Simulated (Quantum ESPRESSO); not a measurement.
# TePt (F-43m) in Quantum ESPRESSO: further runs

Runs on TePt. Level: PBE. Tasks: phonons.

Everything below comes from runs of Quantum ESPRESSO 7.5. Logs are shortened: lines on timing, memory, paths and dates and some standing lists are left out, and cuts for length are marked.

## 1. The crystal as given

It takes space group F-43m (No. 216, cubic). Conventional cell: a = 6.490 Å, b = 6.490 Å, c = 6.490 Å, α = 90.00°, β = 90.00°, γ = 90.00°. Around Pt (site symmetry -43m) lie 4 Te at 2.81 Å. Te (site symmetry -43m) has 4 Pt at 2.81 Å as nearest neighbours.

Measurements of this composition are mostly on another form, of space group No. 166.

## 2. Phonons, PBE

Contents of pw.in:

```
&CONTROL
  calculation = 'scf'
  prefix = 'pwscf'
  outdir = './tmp'
  pseudo_dir = './pseudo'
  tprnfor = .true.
  tstress = .true.
  disk_io = 'low'
/
&SYSTEM
  ibrav = 0
  nat = 2
  ntyp = 2
  ecutwfc = 70
  nbnd = 25
  occupations = 'smearing'
  smearing = 'mv'
  degauss = 0.01469973
/
&ELECTRONS
  conv_thr = 4d-10
  electron_maxstep = 120
  mixing_beta = 0.5
/
ATOMIC_SPECIES
Pt   195.0840 78_Pt_18_2.2_2.4_pbe_n_v1.0.upf
Te   127.6000 52_Te_16_2.3_2.3_pbe_n_v1.0.upf
CELL_PARAMETERS angstrom
   0.0000000000    3.2450425500    3.2450425500
   3.2450425500    0.0000000000    3.2450425500
   3.2450425500    3.2450425500    0.0000000000
ATOMIC_POSITIONS crystal
Pt     0.0000000000    0.0000000000    0.0000000000
Te     0.2500000000    0.2500000000    0.2500000000
K_POINTS automatic
5 5 5 0 0 0
```

Contents of scf2.in:

```
&CONTROL
  calculation = 'scf'
  prefix = 'pwscf'
  outdir = './tmp'
  pseudo_dir = './pseudo'
  tprnfor = .true.
  tstress = .true.
  disk_io = 'low'
/
&SYSTEM
  ibrav = 0
  nat = 2
  ntyp = 2
  ecutwfc = 70
  nbnd = 25
  occupations = 'smearing'
  smearing = 'mv'
  degauss = 0.01469973
/
&ELECTRONS
  conv_thr = 1d-13
  electron_maxstep = 120
  mixing_beta = 0.5
  startingpot = 'file'
  startingwfc = 'file'
/
ATOMIC_SPECIES
Pt   195.0840 78_Pt_18_2.2_2.4_pbe_n_v1.0.upf
Te   127.6000 52_Te_16_2.3_2.3_pbe_n_v1.0.upf
CELL_PARAMETERS angstrom
   0.0000000000    3.2450425500    3.2450425500
   3.2450425500    0.0000000000    3.2450425500
   3.2450425500    3.2450425500    0.0000000000
ATOMIC_POSITIONS crystal
Pt     0.0000000000    0.0000000000    0.0000000000
Te     0.2500000000    0.2500000000    0.2500000000
K_POINTS automatic
5 5 5 0 0 0
```

Contents of ph.in:

```
phonons of TePt
&INPUTPH
  prefix = 'pwscf'
  outdir = './tmp'
  tr2_ph = 1d-18
  fildyn = 'dyn'
  niter_ph = 90
  alpha_mix(1) = 0.4
/
0.0000000000 0.0000000000 0.0000000000
```

Contents of dynmat.in:

```
&INPUT
  fildyn = 'dyn'
  asr = 'crystal'
  filout = 'dynmat.disp'
  fileig = 'dynmat.eig'
/
```

Potentials or basis: SPMS 1.0 PBE.

On the command line:

```bash
OMP_NUM_THREADS=1 pw.x -in pw.in > pw.out
OMP_NUM_THREADS=1 pw.x -in scf2.in > scf2.out
OMP_NUM_THREADS=1 ph.x -in ph.in > ph.out
OMP_NUM_THREADS=1 dynmat.x -in dynmat.in > dynmat.out
```

pw.out:

```text
This program is part of the open-source Quantum ESPRESSO suite
     for quantum simulation of materials; please cite
[... 9 lines left out ...]
     --------------------
     sticks:   dense  smooth     PW     G-vecs:    dense   smooth      PW
     Sum        1453    1453    421                36325    36325    5601

     Using Slab Decomposition

     bravais-lattice index     =            0
     lattice parameter (alat)  =       8.6723  a.u.
     unit-cell volume          =     461.1984 (a.u.)^3
     number of atoms/cell      =            2
     number of atomic types    =            2
     number of electrons       =        34.00
     number of Kohn-Sham states=           25
     kinetic-energy cutoff     =      70.0000  Ry
     charge density cutoff     =     280.0000  Ry
     scf convergence threshold =      4.0E-10
     mixing beta               =       0.5000
     number of iterations used =            8  plain     mixing
     Exchange-correlation= PBE
                           (   1   4   3   4   0   0   0)

     celldm(1)=   8.672299  celldm(2)=   0.000000  celldm(3)=   0.000000
     celldm(4)=   0.000000  celldm(5)=   0.000000  celldm(6)=   0.000000

     crystal axes: (cart. coord. in units of alat)
               a(1) = (   0.000000   0.707107   0.707107 )
               a(2) = (   0.707107   0.000000   0.707107 )
               a(3) = (   0.707107   0.707107   0.000000 )

     reciprocal axes: (cart. coord. in units 2 pi/alat)
               b(1) = ( -0.707107  0.707107  0.707107 )
               b(2) = (  0.707107 -0.707107  0.707107 )
               b(3) = (  0.707107  0.707107 -0.707107 )

     PseudoPot. # 1 for Pt read from file:
     78_Pt_18_2.2_2.4_pbe_n_v1.0.upf
     Pseudo is Norm-conserving + core correction, Zval = 18.0
     Generated using ONCVPSP code by D. R. Hamann
     Using radial grid of 1376 points,  8 beta functions with:
                l(1) =   0
                l(2) =   0
                l(3) =   1
                l(4) =   1
                l(5) =   2
                l(6) =   2
                l(7) =   3
                l(8) =   3

     PseudoPot. # 2 for Te read from file:
     52_Te_16_2.3_2.3_pbe_n_v1.0.upf
     Pseudo is Norm-conserving + core correction, Zval = 16.0
     Generated using ONCVPSP code by D. R. Hamann
     Using radial grid of 1294 points,  6 beta functions with:
                l(1) =   0
                l(2) =   0
                l(3) =   1
                l(4) =   1
                l(5) =   2
                l(6) =   2

     atomic species   valence    mass     pseudopotential
     Pt               18.00   195.08400     Pt( 1.00)
     Te               16.00   127.60000     Te( 1.00)

     24 Sym. Ops. (no inversion) found

   Cartesian axes

     site n.     atom                  positions (alat units)
         1        Pt     tau(   1) = (   0.0000000   0.0000000   0.0000000  )
         2        Te     tau(   2) = (   0.3535534   0.3535534   0.3535534  )

     number of k points=    10  Marzari-Vanderbilt smearing, width (Ry)=  0.0147
                       cart. coord. in units 2pi/alat
        k(    1) = (   0.0000000   0.0000000   0.0000000), wk =   0.0160000
        k(    2) = (   0.1414214   0.1414214  -0.1414214), wk =   0.1280000
        k(    3) = (   0.2828427   0.2828427  -0.2828427), wk =   0.1280000
        k(    4) = (   0.2828427  -0.0000000   0.0000000), wk =   0.0960000
        k(    5) = (   0.4242641   0.1414214  -0.1414214), wk =   0.3840000
        k(    6) = (  -0.1414214  -0.4242641   0.4242641), wk =   0.3840000
        k(    7) = (   0.0000000  -0.2828427   0.2828427), wk =   0.1920000
        k(    8) = (   0.5656854  -0.0000000   0.0000000), wk =   0.0960000
        k(    9) = (   0.0000000  -0.5656854   0.5656854), wk =   0.1920000
        k(   10) = (  -0.1414214  -0.4242641   0.7071068), wk =   0.3840000

     Dense  grid:    36325 G-vectors     FFT dimensions: (  48,  48,  48)

     Initial potential from superposition of free atoms

     starting charge      33.9996, renormalised to      34.0000
     Starting wfcs are   19 randomized atomic wfcs +    6 random wfcs

     Self-consistent Calculation

     iteration #  1     ecut=    70.00 Ry     beta= 0.50
     Davidson diagonalization with overlap
     ethr =  1.00E-02,  avg # of iterations =  5.2

     Threshold (ethr) on eigenvalues was too large:
     Diagonalizing with lowered threshold

     Davidson diagonalization with overlap
     ethr =  1.15E-04,  avg # of iterations =  3.2

     total energy              =    -457.45542790 Ry
     estimated scf accuracy    <       0.04060103 Ry

     iteration #  2     ecut=    70.00 Ry     beta= 0.50
     Davidson diagonalization with overlap
     ethr =  1.19E-04,  avg # of iterations =  2.0

     total energy              =    -457.45822488 Ry
     estimated scf accuracy    <       0.02605318 Ry

     iteration #  3     ecut=    70.00 Ry     beta= 0.50
     Davidson diagonalization with overlap
     ethr =  7.66E-05,  avg # of iterations =  1.9

     total energy              =    -457.46380318 Ry
     estimated scf accuracy    <       0.00423565 Ry

     iteration #  4     ecut=    70.00 Ry     beta= 0.50
     Davidson diagonalization with overlap
     ethr =  1.25E-05,  avg # of iterations =  2.1

     total energy              =    -457.46427404 Ry
     estimated scf accuracy    <       0.00013160 Ry

     iteration #  5     ecut=    70.00 Ry     beta= 0.50
     Davidson diagonalization with overlap
     ethr =  3.87E-07,  avg # of iterations =  2.4

     total energy              =    -457.46428510 Ry
     estimated scf accuracy    <       0.00000293 Ry

     iteration #  6     ecut=    70.00 Ry     beta= 0.50
     Davidson diagonalization with overlap
     ethr =  8.61E-09,  avg # of iterations =  2.5

     total energy              =    -457.46428574 Ry
     estimated scf accuracy    <       0.00000031 Ry

     iteration #  7     ecut=    70.00 Ry     beta= 0.50
     Davidson diagonalization with overlap
     ethr =  9.10E-10,  avg # of iterations =  2.1

     total energy              =    -457.46428578 Ry
     estimated scf accuracy    <       0.00000002 Ry

     iteration #  8     ecut=    70.00 Ry     beta= 0.50
     Davidson diagonalization with overlap
     ethr =  6.90E-11,  avg # of iterations =  3.0

     total energy              =    -457.46428578 Ry
     estimated scf accuracy    <          4.6E-09 Ry

     iteration #  9     ecut=    70.00 Ry     beta= 0.50
     Davidson diagonalization with overlap
     ethr =  1.35E-11,  avg # of iterations =  1.9

     End of self-consistent calculation

          k = 0.0000 0.0000 0.0000 (  4573 PWs)   bands (ev):

   -89.4441 -43.6239 -43.6239 -43.6239 -29.0364 -29.0364 -29.0364 -29.0347
   -29.0347  -3.4767   4.4518   4.4518   4.4518   6.1718   6.1718   9.0484
     9.9281   9.9281   9.9281  13.7133  13.7133  13.7133  16.0906  19.1066
    19.1068

          k = 0.1414 0.1414-0.1414 (  4549 PWs)   bands (ev):

   -89.4441 -43.6240 -43.6239 -43.6239 -29.0367 -29.0364 -29.0364 -29.0347
   -29.0347  -3.3109   4.1915   4.5355   4.5355   6.1575   6.1575   7.9395
     9.5107   9.5107  10.3677  13.6741  14.1972  14.1972  17.2268  17.9072
    17.9073

          k = 0.2828 0.2828-0.2828 (  4555 PWs)   bands (ev):

   -89.4441 -43.6243 -43.6240 -43.6240 -29.0371 -29.0364 -29.0364 -29.0346
   -29.0346  -3.0149   3.8513   4.6557   4.6557   6.2098   6.2098   6.5726
     8.8794   8.8794  10.4489  14.5795  14.5795  15.3928  16.7716  18.6980
    18.6980

          k = 0.2828-0.0000 0.0000 (  4588 PWs)   bands (ev):

   -89.4441 -43.6240 -43.6240 -43.6240 -29.0368 -29.0364 -29.0364 -29.0347
   -29.0346  -3.2549   4.0543   4.6135   4.6135   6.0544   6.2307   8.0678
     8.9055   8.9055  11.3013  12.4286  14.9704  14.9704  16.2993  18.8291
    19.0533

          k = 0.4243 0.1414-0.1414 (  4567 PWs)   bands (ev):

   -89.4441 -43.6242 -43.6240 -43.6240 -29.0371 -29.0364 -29.0363 -29.0347
   -29.0345  -2.9968   3.8205   4.6924   4.7708   6.0742   6.2685   6.8834
     8.2119   8.3081  11.6580  13.1263  14.9187  15.5701  17.5295  19.1591
    19.2958

          k =-0.1414-0.4243 0.4243 (  4568 PWs)   bands (ev):

   -89.4441 -43.6242 -43.6241 -43.6240 -29.0371 -29.0366 -29.0363 -29.0346
   -29.0345  -2.8896   3.8970   4.5661   4.7815   6.0870   6.1846   6.5644
     7.6930   8.4823  11.6028  13.8338  15.2323  15.7359  17.6444  18.5570
    19.1028

          k = 0.0000-0.2828 0.2828 (  4555 PWs)   bands (ev):

   -89.4441 -43.6241 -43.6240 -43.6239 -29.0369 -29.0365 -29.0364 -29.0346
   -29.0346  -3.0970   3.9933   4.5877   4.6425   6.0935   6.2287   7.2490
     8.0351   9.2321  11.3258  13.8600  14.4061  14.5875  17.3143  18.8920
    19.0584

          k = 0.5657-0.0000 0.0000 (  4556 PWs)   bands (ev):

   -89.4441 -43.6243 -43.6240 -43.6240 -29.0375 -29.0363 -29.0363 -29.0348
   -29.0344  -2.8545   3.5295   5.0105   5.0105   6.0390   6.3287   6.7577
     7.5750   7.5750  11.8410  12.1452  16.5201  17.3769  17.3769  18.9635
    21.4640

          k = 0.0000-0.5657 0.5657 (  4554 PWs)   bands (ev):

   -89.4441 -43.6243 -43.6241 -43.6240 -29.0374 -29.0365 -29.0363 -29.0347
   -29.0344  -2.7864   3.6491   4.8658   5.0134   6.0410   6.2610   6.4994
     7.2010   7.6883  11.9916  12.9859  16.2290  16.7707  17.3582  19.2971
    20.9483

          k =-0.1414-0.4243 0.7071 (  4557 PWs)   bands (ev):

   -89.4441 -43.6242 -43.6241 -43.6240 -29.0372 -29.0366 -29.0363 -29.0346
   -29.0345  -2.8274   3.8416   4.5423   5.0099   6.0869   6.1871   6.7183
     7.0871   7.9923  12.4017  13.5947  14.4073  16.5907  17.6121  19.2953
    20.5437

     the Fermi energy is     8.1678 ev

!    total energy              =    -457.46428578 Ry
     estimated scf accuracy    <          8.8E-11 Ry
     smearing contrib. (-TS)   =      -0.00050728 Ry
     internal energy E=F+TS    =    -457.46377850 Ry

     The total energy is F=E-TS. E is the sum of the following terms:
     one-electron contribution =    -242.02675725 Ry
     hartree contribution      =     127.77575136 Ry
     xc contribution           =     -88.72711440 Ry
     ewald contribution        =    -254.48565822 Ry

     convergence has been achieved in   9 iterations

     Forces acting on atoms (cartesian axes, Ry/au):

     atom    1 type  1   force =    -0.00000000   -0.00000000    0.00000000
     atom    2 type  2   force =     0.00000000    0.00000000   -0.00000000

     Total force =     0.000000     Total SCF correction =     0.000000

     Computing stress (Cartesian axis) and pressure

          total   stress  (Ry/bohr**3)                   (kbar)     P=     -100.53
  -0.00068337   0.00000000   0.00000000         -100.53        0.00        0.00
   0.00000000  -0.00068337  -0.00000000            0.00     -100.53       -0.00
   0.00000000  -0.00000000  -0.00068337            0.00       -0.00     -100.53

=------------------------------------------------------------------------------=
   JOB DONE.
=------------------------------------------------------------------------------=
```

Wall time 6 min (1 thread of Intel Xeon Platinum 8488C (Sapphire Rapids), shared host); peak memory 0.12 GiB.

What came out:

* Free energy: -6224.1187 eV
* Pressure after relaxing: -10.1 GPa
* Band gap on the k mesh: none (metal or under the smearing width)
* Highest phonon frequency at Γ: 89 cm⁻¹

Phonon frequencies in cm⁻¹ (negative: imaginary):
```tsv
q point	frequencies
(0.000, 0.000, 0.000)	-2 -2 -2 89 89 89
```

Optical modes at Γ, degenerate ones joined:
```
cm⁻¹  components  symmetry     active in
  89           3        T2  IR and Raman
```

Caveat: the k mesh is coarse; the mesh is thin for the phonons of a metal; the cell is more than 3 GPa from zero pressure, which shifts response properties. Spin-orbit coupling is left out, which matters for the levels of Pt, Te.

[end of part 1 of 2]
